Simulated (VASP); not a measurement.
# HfO2 (Fm-3m) in VASP: a series of runs

Runs on HfO2. Level: LDA. Tasks: relaxation of cell and atoms, electrostatic potential.

Program: VASP 6.6.1. These are calculated values, not measurements. Logs are shortened: lines on timing, memory, paths and dates and some standing lists are left out, and cuts for length are marked.

### 1 Starting point

The structure is cubic, space group Fm-3m (No. 225). Conventional cell: a = 5.030 Å, b = 5.030 Å, c = 5.030 Å, α = 90.00°, β = 90.00°, γ = 90.00°. Hf (site symmetry m-3m) is surrounded by 8 O at 2.18 Å. O (site symmetry -43m) is surrounded by 4 Hf at 2.18 Å.

The cell was built by a generator and needn't be a form met in nature.

### 2 Relaxation of cell and atoms, LDA

The input, INCAR:

```
ALGO     = Normal         # electronic algorithm
EDIFF    = 1E-6           # SCF threshold, eV
EDIFFG   = -0.005         # ionic threshold
ENCUT    = 600            # plane-wave cutoff, eV
IBRION   = 2              # ionic algorithm
ISIF     = 3              # what is computed and relaxed
ISMEAR   = 0              # smearing method
LASPH    = True           # aspherical terms in the spheres
LCHARG   = False          # write CHGCAR
LREAL    = False          # projectors in reciprocal space
LWAVE    = False          # write WAVECAR
NELM     = 120            # most SCF steps
NSW      = 40             # ionic steps
PREC     = Accurate       # precision mode
SIGMA    = 0.02           # smearing width, eV
```

The input, KPOINTS:

```
k-points
0
Gamma
  10 10 10
```

The input, POSCAR:

```
HfO2
1.0
    0.0000000000      2.5150000000      2.5150000000
    2.5150000000      0.0000000000      2.5150000000
    2.5150000000      2.5150000000      0.0000000000
Hf O
1 2
Direct
    0.0000000000      0.0000000000      0.0000000000
    0.2500000000      0.2500000000      0.2500000000
    0.7500000000      0.7500000000      0.7500000000
```

Potentials or basis: VASP PAW LDA potentials, release 64 (Hf_pv, O).

Started as:

```console
$ cat potpaw_LDA.64/Hf_pv/POTCAR potpaw_LDA.64/O/POTCAR > POTCAR
$ mpirun -np 1 vasp_std > vasp.out
```

OUTCAR:

```text
EDIFF = 1E-6
   EDIFFG = -0.005
   ENCUT = 600
   IBRION = 2
   ISIF = 3
   ISMEAR = 0
   LASPH = True
   LREAL = False
   NELM = 120
   NSW = 40
   PREC = Accurate

 ion  position               nearest neighbor table
   1  0.000  0.000  0.000-   3 2.18   3 2.18   3 2.18   2 2.18   3 2.18   2 2.18   2 2.18   2 2.18

   2  0.250  0.250  0.250-   1 2.18   1 2.18   1 2.18   1 2.18
   3  0.750  0.750  0.750-   1 2.18   1 2.18   1 2.18   1 2.18

  LATTYP: Found a face centered cubic cell.
 ALAT       =     5.0300000000

  Lattice vectors:

 A1 = (   0.0000000000,   2.5150000000,   2.5150000000)
 A2 = (   2.5150000000,   0.0000000000,   2.5150000000)
 A3 = (   2.5150000000,   2.5150000000,   0.0000000000)

Analysis of symmetry for initial positions (statically):
=====================================================================
 Subroutine PRICEL returns:
 Original cell was already a primitive cell.

 Routine SETGRP: Setting up the symmetry group for a
 face centered cubic supercell.

 Subroutine GETGRP returns: Found 48 space group operations
 (whereof 48 operations were pure point group operations)
 out of a pool of 48 trial point group operations.

The static configuration has the point symmetry O_h .

Analysis of symmetry for dynamics (positions and initial velocities):
=====================================================================
 Subroutine PRICEL returns:
 Original cell was already a primitive cell.

 Routine SETGRP: Setting up the symmetry group for a
 face centered cubic supercell.

 Subroutine GETGRP returns: Found 48 space group operations
 (whereof 48 operations were pure point group operations)
 out of a pool of 48 trial point group operations.

The dynamic configuration has the point symmetry O_h .

 Subroutine INISYM returns: Found 48 space group operations
 (whereof 48 operations are pure point group operations),
 and found     1 'primitive' translations

----------------------------------------------------------------------------------------

                                     Primitive cell

  volume of cell :      31.8159

  direct lattice vectors                    reciprocal lattice vectors
     0.000000000  2.515000000  2.515000000    -0.198807157  0.198807157  0.198807157
     2.515000000  0.000000000  2.515000000     0.198807157 -0.198807157  0.198807157
     2.515000000  2.515000000  0.000000000     0.198807157  0.198807157 -0.198807157

  length of vectors
     3.556747109  3.556747109  3.556747109     0.344344097  0.344344097  0.344344097

[... 107 lines left out ...]
   GGA     = CA    functional components
   LHFCALC =     F    Hartree Fock is set to
   AEXX    =    0.0000 exact exchange contribution
   IVDW    =     0    specifies the selected vdW correction
   LEPSILON=     F    determine dielectric tensor
   LRPA    =     F    only Hartree local field effects (RPA)
 conjugate gradient relaxation of ions
 non-spin polarized calculation
 Gauss-broadening in eV      SIGMA  =   0.02
  energy-cutoff  :      600.00
  volume of cell :       31.82
 maximum number of plane-waves:      1073
   NGX = 15   NGY = 15   NGZ = 15

--------------------------------------- Ionic step        1  -------------------------------------------

 number of electron      21.9999995 magnetization

 Free energy of the ion-electron system (eV)
  ---------------------------------------------------
  ext. energy  EPLUGINS =         0.00000000
  ---------------------------------------------------
  free energy    TOTEN  =       -33.05576830 eV

  energy without entropy =      -33.05576830  energy(sigma->0) =      -33.05576830

------------------------ aborting loop because EDIFF is reached ----------------------------------------

  FORCE on cell =-STRESS in cart. coord.  units (eV):
  Direction    XX          YY          ZZ          XY          YZ          ZX
  --------------------------------------------------------------------------------------
  -------------------------------------------------------------------------------------
  Total       -1.6082399     -1.6082399     -1.6082399      0.0000000      0.0000000      0.0000000
  in kB      -80.9873998    -80.9873998    -80.9873998      0.0000000      0.0000000      0.0000000
  external PRESSURE =     -80.9873998 kB  Pullay stress =       0.0000000 kB
[... 61 lines left out ...]
--------------------------------------- Ionic step        3  -------------------------------------------

 number of electron      22.0000004 magnetization

 Free energy of the ion-electron system (eV)
  ---------------------------------------------------
  ext. energy  EPLUGINS =         0.00000000
  ---------------------------------------------------
  free energy    TOTEN  =       -33.08009246 eV

  energy without entropy =      -33.08009246  energy(sigma->0) =      -33.08009246

 E-fermi :   4.6106     XC(G=0): -12.5928

 val. band max:        4.5271093668   @ k =   0.5000   0.5000   0.0000
 cond. band min:       8.2633688348   @ k =   0.5000   0.5000   0.0000
 fundamental gap:      3.7362594679
 Fermi energy:         4.6105500176

 k-point     1 :       0.0000    0.0000    0.0000
  band No.  band energies     occupation
      1     -24.7313      2.00000
      2     -24.7313      2.00000
      3     -24.7313      2.00000
      4     -14.2879      2.00000
      5     -10.8488      2.00000
      6      -1.2178      2.00000
      7      -1.2178      2.00000
      8      -1.2178      2.00000
      9       3.8884      2.00000
     10       3.8884      2.00000
     11       3.8884      2.00000
     12       8.3321      0.00000
     13       8.3321      0.00000
     14      10.6474      0.00000
[... 401 lines left out ...]
      2     -24.8794      2.00000
      3     -24.8572      2.00000
      4     -12.3312      2.00000
      5     -12.0757      2.00000
      6      -1.2815      2.00000
      7       0.1997      2.00000
      8       0.1999      2.00000
      9       2.9988      2.00000
     10       3.3674      2.00000
     11       3.3822      2.00000
     12       8.8131      0.00000
     13       9.6589      0.00000
     14      12.6911      0.00000
     15      13.0834      0.00000

 [... further k-points ...]

------------------------ aborting loop because EDIFF is reached ----------------------------------------

  FORCE on cell =-STRESS in cart. coord.  units (eV):
  Direction    XX          YY          ZZ          XY          YZ          ZX
  --------------------------------------------------------------------------------------
  -------------------------------------------------------------------------------------
  Total       -0.0019925     -0.0019925     -0.0019925      0.0000000      0.0000000     -0.0000000
  in kB       -0.1033378     -0.1033378     -0.1033378      0.0000000      0.0000000     -0.0000000
  external PRESSURE =      -0.1033378 kB  Pullay stress =       0.0000000 kB
[... 18 lines left out ...]
  FREE ENERGIE OF THE ION-ELECTRON SYSTEM (eV)
  ---------------------------------------------------
  free  energy   TOTEN  =       -33.0800924559 eV

  energy  without entropy=      -33.0800924559  energy(sigma->0) =      -33.08009246

 reached required accuracy - stopping structural energy minimisation
```

OSZICAR:

```text
N       E                     dE             d eps       ncg     rms          rms(c)
DAV:   1     0.105742939527E+03    0.10574E+03   -0.14191E+04  1410   0.163E+03
DAV:   2    -0.347828288421E+02   -0.14053E+03   -0.13846E+03  1853   0.340E+02
DAV:   3    -0.386513305863E+02   -0.38685E+01   -0.38653E+01  1781   0.551E+01
[... 24 lines left out ...]
DAV:   3    -0.330875291406E+02    0.33730E-01   -0.53196E-02  1705   0.207E+00    0.195E+00
DAV:   4    -0.330802178634E+02    0.73113E-02   -0.25905E-02  1795   0.140E+00    0.130E+00
DAV:   5    -0.330800943550E+02    0.12351E-03   -0.78392E-04  1662   0.232E-01    0.370E-01
DAV:   6    -0.330800934436E+02    0.91146E-06   -0.92914E-05  1851   0.652E-02    0.666E-02
DAV:   7    -0.330800924559E+02    0.98764E-06   -0.99154E-06  1508   0.206E-02
   3 F= -.33080092E+02 E0= -.33080092E+02  d E =-.243242E-01
```

It took 43 s on 1 thread of Intel Xeon Platinum 8259CL at 2.50GHz (Skylake/Cascade Lake), shared host; peak memory 0.17 GiB.

What came out:

```yaml
Free_energy: -33.0801 eV
Relaxed_volume: 10.30 Å³/atom
Relaxed_cell: a = 3.522 Å, b = 3.522 Å, c = 3.522 Å, α = 60.00°, β = 60.00°, γ = 60.00°
Space_group_after_relaxing_to_0.05_Å: Fm-3m (No. 225)
Energy_gained_by_relaxing: 8.1 meV/atom
Ionic_steps: 3
Pressure_after_relaxing: 0.0 GPa
Band_gap_on_the_k_mesh: 3.74 eV, direct
```

Step by step:
| step | energy change (eV) | largest force (eV/Å) | pressure (GPa) | volume (Å³) |
| --- | --- | --- | --- | --- |
| 1 | 0.0000 | 0.0000 | -8.10 | 31.82 |
| 2 | 0.0444 | 0.0000 | 15.66 | 29.41 |
| 3 | -0.0243 | 0.0000 | -0.01 | 30.89 |

Final structure:
```xyz
3
Lattice="0.0000 2.4904 2.4904 2.4904 0.0000 2.4904 2.4904 2.4904 0.0000" Properties=species:S:1:pos:R:3 pbc="T T T"
Hf    0.0000    0.0000    0.0000
O     1.2452    1.2452    1.2452
O     3.7356    3.7356    3.7356
```

Levels at points of the mesh, in eV from the valence-band top:
| k point | band 8 | band 9 | band 10 | band 11 | band 12 | band 13 | band 14 | band 15 |
| --- | --- | --- | --- | --- | --- | --- | --- | --- |
| (0.00, 0.00, 0.00) | -5.74 | -0.64 | -0.64 | -0.64 | 3.81 | 3.81 | 6.12 | 11.05 |
| (0.50, 0.00, 0.00) | -3.14 | -2.88 | -1.90 | -1.90 | 4.62 | 4.62 | 7.45 | 8.97 |
| (0.50, 0.50, 0.00) | -3.60 | -1.64 | -1.64 | 0.00 | 3.74 | 5.61 | 7.10 | 8.56 |

Caveat: spin-orbit coupling is left out, which moves the levels of the heavy elements. A k mesh can miss the band edges.

### 3 Electrostatic potential, LDA

This run uses another cell than the first one, of 10.30 Å³/atom, 0.971 times its volume.

The input, INCAR:

```
SYSTEM = HfO2
  ALGO = Normal
  EDIFF = 1E-6
  ENCUT = 520
  ISIF = 2
  ISMEAR = 0
  LASPH = .TRUE.
  LCHARG = .TRUE.
  LREAL = .FALSE.
  LVHAR = .TRUE.
  LWAVE = .FALSE.
  NELM = 80
  PREC = Accurate
  SIGMA = 0.02
```

The input, KPOINTS:

```
k-points
0
G
  10 10 10
  0 0 0
```

The input, POSCAR:

```
HfO2                                    
1.0
   -0.0000000000      2.4904161147      2.4904161147
    2.4904161147      0.0000000000      2.4904161147
    2.4904161147      2.4904161147      0.0000000000
  Hf              O             
     1     2
Direct
     0.0000000000000000    0.0000000000000000    0.0000000000000000
     0.2500000000000000    0.2500000000000000    0.2500000000000000
     0.7500000000000000    0.7500000000000000    0.7500000000000000
```

Potentials or basis: VASP PAW LDA potentials, release 64 (Hf_pv, O).

Started as:

```console
$ cat potpaw_LDA.64/Hf_pv/POTCAR potpaw_LDA.64/O/POTCAR > POTCAR
$ mpirun -np 1 vasp_std > vasp.out
```

Run time: 18 s. Hardware: 1 thread of Intel Xeon Platinum 8259CL at 2.50GHz (Skylake/Cascade Lake), shared host; peak memory 0.15 GiB.

The run converged. Its results:

```
Free energy            : -33.0708 eV
Pressure               : 0.2 GPa
Band gap on the k mesh : 3.73 eV, direct
```

Levels at points of the mesh, in eV from the valence-band top:
```
           k point  band 8  band 9  band 10  band 11  band 12  band 13  band 14  band 15
(0.00, 0.00, 0.00)   -5.75   -0.64    -0.64    -0.64     3.80     3.80     6.12    11.05
(0.50, 0.00, 0.00)   -3.14   -2.88    -1.90    -1.90     4.62     4.62     7.45     8.97
(0.50, 0.50, 0.00)   -3.60   -1.64    -1.64     0.00     3.73     5.61     7.09     8.56
```

Caveat: spin-orbit coupling is left out, which moves the levels of the heavy elements. A k mesh can miss the band edges.
